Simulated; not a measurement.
Two states of NbCrF6

```
Nb Cr F
1.0
    -0.05909    5.54317    0.18008
     5.43942   -0.05909    0.16849
     2.56163    2.60466   -4.22399
Nb Cr F
1 1 6
Direct
  0.00112 0.01383 0.98500
  0.48363 0.51114 0.01042
  0.21431 0.23558 0.00304
  0.27758 0.75110 0.98023
  0.74921 0.74675 0.98634
  0.74846 0.23812 0.00221
  0.22536 0.19145 0.55131
  0.78231 0.76978 0.45894
```

The numbers come from plane-wave PAW DFT: r2SCAN, 500 eV, 4×4×4 (shifted by 0, 0.5, 0 steps) k points, fermi-dirac occupations (width 0.1 eV). Nothing was relaxed.

State A: Nb1 up, Cr2 down (collinear spin). State B: Nb1 down, Cr2 down (collinear spin).

Compare the two self-consistent states.

State A is lower by 5.0 meV an atom at zero smearing.

```csv
state,free energy (meV/atom),largest moment in a small sphere (μB),net moment (μB/cell),gap on mesh (eV),pressure (GPa),largest force (eV/Å)
A,0.0,2.79,3.00,0.38,9.4,6.91
B,4.8,2.80,5.00,0.49,9.8,6.80
```

Origin: a strained cell with displaced atoms, so it need not be a known compound. Caveats: an odd or shifted mesh can miss the band edges, so this level's true gap may be smaller; atoms or cell far from equilibrium.

Of two timed runs behind this (inputs of 8 atoms), the shorter needed 3.6 min of wall time and the longer 4.3 min, on one thread (processor not recorded). The program was a development build.
